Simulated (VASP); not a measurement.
# ZnS (P6_3mc) in VASP: single point with PBEsol

Aim: the single point of ZnS with PBEsol.

All numbers are computed with VASP 6.6.1; they aren't measurements. Logs are shortened: lines on timing, memory, paths and dates and some standing lists are left out, and cuts for length are marked.

**The experiment to reproduce.**

From a printed reference work, monograph, for a bulk crystal of ZnS at 4 K: band gap 3.911 eV (direct).

How close the calculation comes is told below.

### Step 1. The cell of the first run

The structure is hexagonal, space group P6_3mc (No. 186). The conventional cell has a = 3.785 Å, b = 3.785 Å, c = 18.575 Å, α = 90.00°, β = 90.00°, γ = 120.00°. Within 3.1 Å of Zn (site symmetry 3m) lie 4 S at 2.32 Å. Zn (site symmetry 3m) has 4 S at 2.32 Å within 3.1 Å. Zn (site symmetry 3m) has 4 S at 2.32 Å within 3.1 Å. S (site symmetry 3m) has 4 Zn at 2.32 Å within 3.1 Å. S (site symmetry 3m) has 4 Zn at 2.32 Å within 3.1 Å. Within 3.1 Å of S (site symmetry 3m) lie 4 Zn at 2.32 Å.

### Step 2. Single point, PBEsol

INCAR reads:

```
SYSTEM = ZnS
ALGO     = Normal         ! electronic algorithm
EDIFF    = 1E-7           ! SCF threshold, eV
ENCUT    = 520            ! plane-wave cutoff, eV
GGA      = PS             ! functional
ISIF     = 2              ! what is computed and relaxed
ISMEAR   = 0              ! smearing method
LASPH    = .True.         ! aspherical terms in the spheres
LCHARG   = .True.         ! write CHGCAR
LELF     = .True.         ! ELF
LREAL    = .False.        ! projectors in reciprocal space
LVHAR    = .True.       
LWAVE    = .False.        ! write WAVECAR
NBANDS   = 66             ! bands
NELM     = 80             ! most SCF steps
PREC     = Accurate       ! precision mode
SIGMA    = 0.05           ! smearing width, eV
```

KPOINTS reads:

```
k-points
0
Gamma
  9 9 2
  0 0 0
```

POSCAR reads:

```
ZnS
1.0
    3.7852258349      0.0000000000      0.0000000000
   -1.8926129174      3.2781017321      0.0000000000
    0.0000000000      0.0000000000     18.5748434008
Zn S
6 6
Direct
    0.0000000000      0.0000000000      0.0000277175
    0.0000000000      0.0000000000      0.5000277175
    0.3333333333      0.6666666667      0.1668215992
    0.6666666667      0.3333333333      0.6668215992
    0.6666666667      0.3333333333      0.3332753580
    0.3333333333      0.6666666667      0.8332753580
    0.0000000000      0.0000000000      0.1251125986
    0.0000000000      0.0000000000      0.6251125986
    0.3333333333      0.6666666667      0.2916367831
    0.6666666667      0.3333333333      0.7916367831
    0.6666666667      0.3333333333      0.4581259436
    0.3333333333      0.6666666667      0.9581259436
```

Potentials or basis: VASP PAW PBE potentials, release 64 (Zn, S).

Started as:

```console
> cat potpaw_PBE.64/Zn/POTCAR potpaw_PBE.64/S/POTCAR > POTCAR
> mpirun -np 1 vasp_std > vasp.out
```

OUTCAR:

```text
SYSTEM = ZnS
   EDIFF = 1E-7
   ENCUT = 520
   GGA = PS
   ISIF = 2
   ISMEAR = 0
   LASPH = .True.
   LREAL = .False.
   NELM = 80
   PREC = Accurate

 ion  position               nearest neighbor table
   1  0.000  0.000  0.000-  12 2.32  12 2.32  12 2.32   7 2.32
   2  0.000  0.000  0.500-  11 2.32  11 2.32  11 2.32   8 2.32
   3  0.333  0.667  0.167-   9 2.32   7 2.32   7 2.32   7 2.32
   4  0.667  0.333  0.667-  10 2.32   8 2.32   8 2.32   8 2.32
   5  0.667  0.333  0.333-   9 2.32   9 2.32   9 2.32  11 2.32
   6  0.333  0.667  0.833-  10 2.32  10 2.32  10 2.32  12 2.32
   7  0.000  0.000  0.125-   3 2.32   3 2.32   3 2.32   1 2.32
   8  0.000  0.000  0.625-   4 2.32   4 2.32   4 2.32   2 2.32
   9  0.333  0.667  0.292-   5 2.32   5 2.32   5 2.32   3 2.32
  10  0.667  0.333  0.792-   6 2.32   6 2.32   6 2.32   4 2.32
  11  0.667  0.333  0.458-   5 2.32   2 2.32   2 2.32   2 2.32
  12  0.333  0.667  0.958-   6 2.32   1 2.32   1 2.32   1 2.32

  LATTYP: Found a hexagonal cell.
 ALAT       =     3.7852258349
 C/A-ratio  =     4.9071955574

  Lattice vectors:

 A1 = (   3.7852258349,   0.0000000000,   0.0000000000)
 A2 = (  -1.8926129174,   3.2781017321,   0.0000000000)
 A3 = (   0.0000000000,   0.0000000000,  18.5748434008)

Analysis of symmetry for initial positions (statically):
=====================================================================
 Subroutine PRICEL returns:
 Original cell was already a primitive cell.

 Routine SETGRP: Setting up the symmetry group for a
 hexagonal supercell.

 Subroutine GETGRP returns: Found 12 space group operations
 (whereof  6 operations were pure point group operations)
 out of a pool of 24 trial point group operations.

The static configuration has the point symmetry C_3v.
 The point group associated with its full space group is C_6v.

Analysis of symmetry for dynamics (positions and initial velocities):
=====================================================================
 Subroutine PRICEL returns:
 Original cell was already a primitive cell.

 Routine SETGRP: Setting up the symmetry group for a
 hexagonal supercell.

 Subroutine GETGRP returns: Found 12 space group operations
 (whereof  6 operations were pure point group operations)
 out of a pool of 24 trial point group operations.

The dynamic configuration has the point symmetry C_3v.
 The point group associated with its full space group is C_6v.

 Subroutine INISYM returns: Found 12 space group operations
 (whereof  6 operations are pure point group operations),
 and found     1 'primitive' translations

----------------------------------------------------------------------------------------

                                     Primitive cell

  volume of cell :     230.4833

  direct lattice vectors                    reciprocal lattice vectors
     3.785225835  0.000000000  0.000000000     0.264185030  0.152527298  0.000000000
    -1.892612917  3.278101732  0.000000000     0.000000000  0.305054596  0.000000000
     0.000000000  0.000000000 18.574843401     0.000000000  0.000000000  0.053836255

  length of vectors
     3.785225835  3.785225835 18.574843401     0.305054596  0.305054596  0.053836255

  position of ions in fractional coordinates (direct lattice)
     0.000000000  0.000000000  0.000027717
     0.000000000  0.000000000  0.500027717
     0.333333333  0.666666667  0.166821599
     0.666666667  0.333333333  0.666821599
     0.666666667  0.333333333  0.333275358
     0.333333333  0.666666667  0.833275358
     0.000000000  0.000000000  0.125112599
     0.000000000  0.000000000  0.625112599
     0.333333333  0.666666667  0.291636783
     0.666666667  0.333333333  0.791636783
     0.666666667  0.333333333  0.458125944
     0.333333333  0.666666667  0.958125944

  ion indices of the primitive-cell ions
   primitive index   ion index
                 1           1
                 2           2
                 3           3
                 4           4
                 5           5
                 6           6
                 7           7
                 8           8
                 9           9
                10          10
                11          11
                12          12

----------------------------------------------------------------------------------------

 KPOINTS: k-points

Automatic generation of k-mesh.
 Grid dimensions read from file:
 generate k-points for:    9    9    2

 Generating k-lattice:

  Cartesian coordinates                     Fractional coordinates (reciprocal lattice)
     0.029353892  0.016947478  0.000000000     0.111111111 -0.000000000  0.000000000
     0.000000000  0.033894955  0.000000000     0.000000000  0.111111111  0.000000000
     0.000000000  0.000000000  0.026918127     0.000000000  0.000000000  0.500000000

  Length of vectors
     0.033894955  0.033894955  0.026918127

  Shift w.r.t. Gamma in fractional coordinates (k-lattice)
     0.000000000  0.000000000  0.000000000

 Subroutine IBZKPT returns following result:
 ===========================================

 Found     24 irreducible k-points:

 Following reciprocal coordinates:
            Coordinates               Weight
  0.000000  0.000000  0.000000      1.000000
  0.111111 -0.000000  0.000000      6.000000
  0.222222  0.000000  0.000000      6.000000
  0.333333 -0.000000  0.000000      6.000000
  0.444444  0.000000  0.000000      6.000000
  0.111111  0.111111  0.000000      6.000000
[... 16 lines left out ...]
  0.333333  0.222222  0.500000     12.000000
  0.333333  0.333333  0.500000      2.000000
   k-points           NKPTS =     24   k-points in BZ     NKDIM =     24   number of bands    NBANDS=     66
   number of dos      NEDOS =    301   number of ions     NIONS =     12
   total plane-waves  NPLWV = 109760
   dimension x,y,z NGX =    28 NGY =   28 NGZ =  140
   dimension x,y,z NGXF=    56 NGYF=   56 NGZF=  280
   ions per type =               6   6
   NGX,Y,Z   is equivalent  to a cutoff of  12.30, 12.30, 12.53 a.u.
   NGXF,Y,Z  is equivalent  to a cutoff of  24.60, 24.60, 25.06 a.u.
 SYSTEM =  ZnS
   PREC   = accura    normal or accurate (medium, high low for compatibility)
   ISTART =      0    job   : 0-new  1-cont  2-samecut
   ICHARG =      2    charge: 1-file 2-atom 10-const
   ISPIN  =      1    spin polarized calculation?
   LNONCOLLINEAR =      F non collinear calculations
   LSORBIT =      F    spin-orbit coupling
   LASPH  =      T    aspherical Exc in radial PAW
   ENCUT  =  520.0 eV  38.22 Ry    6.18 a.u.   7.04  7.04 34.54*2*pi/ulx,y,z
   NELM   =     80;   NELMIN=  2; NELMDL= -5     # of ELM steps
   EDIFF  = 0.1E-06   stopping-criterion for ELM
   LREAL  =      F    real-space projection
   EDIFFG = 0.1E-05   stopping-criterion for IOM
   NSW    =      0    number of steps for IOM
   IBRION =     -1    ionic relax: 0-MD 1-quasi-New 2-CG
   NFREE  =      0    steps in history (QN), initial steepest desc. (CG)
   ISIF   =      2    stress and relaxation
   ISYM   =      2    0-nonsym 1-usesym 2-fastsym
   POTIM  = 0.5000    time-step for ionic-motion
   TEBEG  =    0.0;   TEEND  =   0.0 temperature during run
   PSTRESS=    0.0 pullay stress
   NELECT =     108.0000    total number of electrons
   NUPDOWN=      -1.0000    fix difference up-down
   EMIN   =  10.00;   EMAX   =-10.00  energy-range for DOS
   EFERMI =   0.00;   METHOD = LEGACY
   ISMEAR =     0;   SIGMA  =   0.05  broadening in eV -4-tet -1-fermi 0-gaus
   EFERMI_NEDOS =   21; number of points for ismear=-14 and -15
   IALGO  =     38    algorithm
   IMIX   =      4    mixing-type and parameters
     AMIX     =   0.40;   BMIX     =  1.00
     AMIX_MAG =   1.60;   BMIX_MAG =  1.00
  volume/ion in A,a.u.               =      19.21       129.61
  Fermi-wavevector in a.u.,A,eV,Ry     =   1.271558  2.402897 21.998724  1.616861
  Thomas-Fermi vector in A             =   2.404485
   LORBIT       =      0    0 simple, 1 ext, 2 COOP (PROOUT), +10 PAW based schemes
   GGA     = PS    functional components
   LHFCALC =     F    Hartree Fock is set to
   AEXX    =    0.0000 exact exchange contribution
   IVDW    =     0    specifies the selected vdW correction
   LEPSILON=     F    determine dielectric tensor
   LRPA    =     F    only Hartree local field effects (RPA)
 non-spin polarized calculation
 Gauss-broadening in eV      SIGMA  =   0.05
  energy-cutoff  :      520.00
  volume of cell :      230.48
 maximum number of plane-waves:      6236
   NGX = 15   NGY = 15   NGZ = 69

 number of electron     107.9999993 magnetization

 Free energy of the ion-electron system (eV)
  ---------------------------------------------------
  ext. energy  EPLUGINS =         0.00000000
  ---------------------------------------------------
  free energy    TOTEN  =       -45.52417844 eV

  energy without entropy =      -45.52417844  energy(sigma->0) =      -45.52417844

 E-fermi :   2.5107     XC(G=0):  -9.9733

 val. band max:        2.2730181423   @ k =   0.0000   0.0000   0.0000
 cond. band min:       4.3905114816   @ k =   0.0000   0.0000   0.0000
 fundamental gap:      2.1174933393
 Fermi energy:         2.5106538200

 k-point     1 :       0.0000    0.0000    0.0000
  band No.  band energies     occupation
      1     -11.0829      2.00000
      2     -10.8710      2.00000
      3     -10.8624      2.00000
      4     -10.3785      2.00000
      5     -10.3686      2.00000
      6     -10.0858      2.00000
[... 58 lines left out ...]
     65       8.6103      0.00000
     66       8.7550      0.00000

 k-point     2 :       0.1111   -0.0000    0.0000
  band No.  band energies     occupation
      1     -10.9948      2.00000
      2     -10.7894      2.00000
      3     -10.7810      2.00000
      4     -10.3157      2.00000
      5     -10.3056      2.00000
      6     -10.0365      2.00000
[... 1576 lines left out ...]
     65       9.0586      0.00000
     66       9.0586      0.00000

------------------------ aborting loop because EDIFF is reached ----------------------------------------

  FORCE on cell =-STRESS in cart. coord.  units (eV):
  Direction    XX          YY          ZZ          XY          YZ          ZX
  --------------------------------------------------------------------------------------
  -------------------------------------------------------------------------------------
  Total        0.3610296      0.3610296      0.3578996      0.0000000      0.0000000      0.0000000
  in kB        2.5096547      2.5096547      2.4878971      0.0000000      0.0000000      0.0000000
  external PRESSURE =       2.5024022 kB  Pullay stress =       0.0000000 kB

 VOLUME and BASIS-vectors are now :
 -----------------------------------------------------------------------------
  energy-cutoff  :      520.00
  volume of cell :      230.48
      direct lattice vectors                 reciprocal lattice vectors
     3.785225835  0.000000000  0.000000000     0.264185030  0.152527298  0.000000000
    -1.892612917  3.278101732  0.000000000     0.000000000  0.305054596  0.000000000
     0.000000000  0.000000000 18.574843401     0.000000000  0.000000000  0.053836255

 POSITION                                       TOTAL-FORCE (eV/Angst)
 -----------------------------------------------------------------------------------
      0.00000      0.00000      0.00051         0.000000     -0.000000      0.000023
      0.00000      0.00000      9.28794        -0.000000      0.000000      0.000023
     -0.00000      2.18540      3.09869        -0.000000      0.000000      0.003731
      1.89261      1.09270     12.38611         0.000000     -0.000000      0.003731
      1.89261      1.09270      6.19054         0.000000     -0.000000     -0.000540
     -0.00000      2.18540     15.47796        -0.000000      0.000000     -0.000540
      0.00000      0.00000      2.32395        -0.000000      0.000000     -0.000964
      0.00000      0.00000     11.61137         0.000000      0.000000     -0.000964
     -0.00000      2.18540      5.41711         0.000000      0.000000     -0.001393
      1.89261      1.09270     14.70453        -0.000000     -0.000000     -0.001393
      1.89261      1.09270      8.50962        -0.000000      0.000000     -0.000856
     -0.00000      2.18540     17.79704        -0.000000     -0.000000     -0.000856
 -----------------------------------------------------------------------------------
    total drift:                               -0.000003     -0.000004     -0.000282

  FREE ENERGIE OF THE ION-ELECTRON SYSTEM (eV)
  ---------------------------------------------------
  free  energy   TOTEN  =       -45.5241784397 eV

  energy  without entropy=      -45.5241784397  energy(sigma->0) =      -45.52417844
```

Wall time 5.4 min (1 thread of Intel Xeon Platinum 8488C (Sapphire Rapids), shared host); peak memory 0.47 GiB.

Results:

- Free energy: -45.5242 eV
- Pressure: 0.3 GPa
- Largest force: 0.004 eV/Å
- Band gap on the k mesh: 2.12 eV

Forces in eV/Å, atoms in the order of the input:
```
Zn   0.000  0.000  0.000
Zn   0.000  0.000  0.000
Zn   0.000  0.000  0.004
Zn   0.000  0.000  0.004
Zn   0.000  0.000 -0.001
Zn   0.000  0.000 -0.001
S    0.000  0.000 -0.001
S    0.000  0.000 -0.001
S    0.000  0.000 -0.001
S    0.000  0.000 -0.001
S    0.000  0.000 -0.001
S    0.000  0.000 -0.001
```

Caveat: the PAW data sets were made with another functional, which shifts forces and pressure a little.

### Step 3. How close it comes

Step 2. Against the measured gap of ZnS, 3.911 eV (direct; 4 K; a printed reference work, monograph), the calculated 2.12 eV is off by -1.79 eV. The value is that of PBEsol on a finite k mesh, which can miss the band edges, without temperature or zero-point motion. Semilocal functionals fall short of measured gaps as a rule.
